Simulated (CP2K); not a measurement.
Runs of CP2K 2026.2 on CuO. The structure is hexagonal, space group P6_3mc (No. 186). Conventional cell: a = 3.288 Å, b = 3.288 Å, c = 5.385 Å, α = 90.00°, β = 90.00°, γ = 120.00°. Around Cu (site symmetry 3m) lie 4 O at 2.01 to 2.02 Å. O (site symmetry 3m) is surrounded by 4 Cu at 2.01 to 2.02 Å. Measurements of this composition are mostly on another form, of space group No. 15.

```tsv
level	NGRIDS	points a segment of the path (NPOINTS)	bands added on the path	MPI ranks	CUTOFF of the grids	gap on the mesh (eV)	pressure (GPa)	largest force (eV/Å)
TASK	5	8	4	2	850 Ry	none	(b)	0.11
PBE	4	6	2	-	600 Ry	none	-7.5	0.08
WC	5	8	4	2	850 Ry	none	-12.8	0.08
optB88-vdW	5	8	4	2	850 Ry	none	(a)	-
RPBE	5	8	4	2	850 Ry	none	-4.0	0.08
```

Alike in all rows: task band structure; potentials or basis POTENTIAL_UZH Cu GTH-PBE-q11, O GTH-PBE-q6; TZVP-MOLOPT-PBE-GTH basis; no spin polarisation; cell as given; k mesh 9 × 9 × 5; smearing fermi-dirac 0.05 eV.

Problem. Estimate the missing entries.

Solution. (a) -8.0; (b) -13.0.

Caveats: the basis of atomic orbitals isn't converged, which shifts pressures, moduli and gaps; the run has no spin polarisation; semilocal functionals often make such compounds metallic where correlation or magnetic order opens a gap, which also shifts bond lengths; the potentials were made for another functional, which shifts forces and pressure (some runs); the forces don't sum to zero, a sign of grid noise (some runs).

A gap of «none» marks a metal or a gap under the smearing width.

Wall times with 4 atoms in the input: WC band structure, 69 s on 2 MPI ranks; RPBE band structure, 74 s on 2 MPI ranks; optB88-vdW band structure, 75 s on 2 MPI ranks; TASK band structure, 3.2 min on 2 MPI ranks; PBE band structure, 7.4 min on 2 threads. They ran on AMD EPYC (Zen 3) or Arm Neoverse V2. The times give a sense of scale, and aren't a controlled comparison. The hosts were shared with other jobs, which can slow a run.
